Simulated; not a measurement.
Suppose Hf₃TiN₃ takes space group P4/mmm (No. 123), with Hf on 1c and 2e; Ti on 1a; N on 2f and 1d. This trial cell of Hf₃TiN₃ was written down by chemical analogy.

These are results of an electronic-structure code, DFT PBE, scalar-relativistic, plane waves, PAW, not measurements. Cutoff 420 eV, Γ-centred mesh, Gaussian smearing, no spin polarisation.

Formation energies are uncorrected and refer to the elements' standard structures at the same level (N₂ as a molecule).

**Question.** Which cell and coordinates does it relax to?

**Answer.**

Space group P4/mmm (No. 123). a = 4.454 Å, b = 4.454 Å, c = 4.534 Å, α = 90.00°, β = 90.00°, γ = 90.00°
```
atom  site  symmetry       x       y       z
  Hf    1c     4/mmm  0.5000  0.5000  0.0000
  Hf    2e      mmm. 0.5000  0.0000  0.5000
  Ti    1a     4/mmm  0.0000  0.0000  0.0000
   N    2f      mmm. 0.5000  0.0000  0.0000
   N    1d     4/mmm  0.5000  0.5000  0.5000
```

Hf on a site of symmetry 4/mmm is surrounded by 6 N at 2.23–2.27 Å, 4 Ti at 3.15 Å and 8 Hf at 3.18 Å; around Hf on a site of symmetry mmm lie 4 N at 2.23–2.27 Å, 8 Hf at 3.15–3.18 Å and 4 Ti at 3.18 Å; Ti has 4 N at 2.23 Å and 12 Hf at 3.15–3.18 Å; around N on a site of symmetry mmm lie 2 Ti at 2.23 Å and 4 Hf at 2.23–2.27 Å; 1 more site not described. Another local minimum with the same sites may exist.

**Question.** And its energy and gap?

**Answer.** The formation energy is −1.40 eV/atom and the gap on the 8×8×8 mesh of the 7-atom cell is 0 eV (a metal).

The last run used Gaussian smearing of 0.10 eV. Spin–orbit coupling, which can matter for Hf, is left out. Symmetry constrained the relaxation, so the result can be a saddle point. Another cell of the same search, in P4/mmm, lies 80 meV/atom lower, so this cell isn't the stable form at this level.

Run times: 3 of the runs behind this (PBE cell relaxation; inputs of 7 atoms) took 2.1 to 2.7 min of wall time each, on one thread of Arm Neoverse V2. Launch command: `dft run input.yaml --threads 1 --pin off --max-ram 2560MiB --backend cpu --events-out ev --progress --plain --runs-dir out`. The hosts were shared with other jobs. The program was a development build.
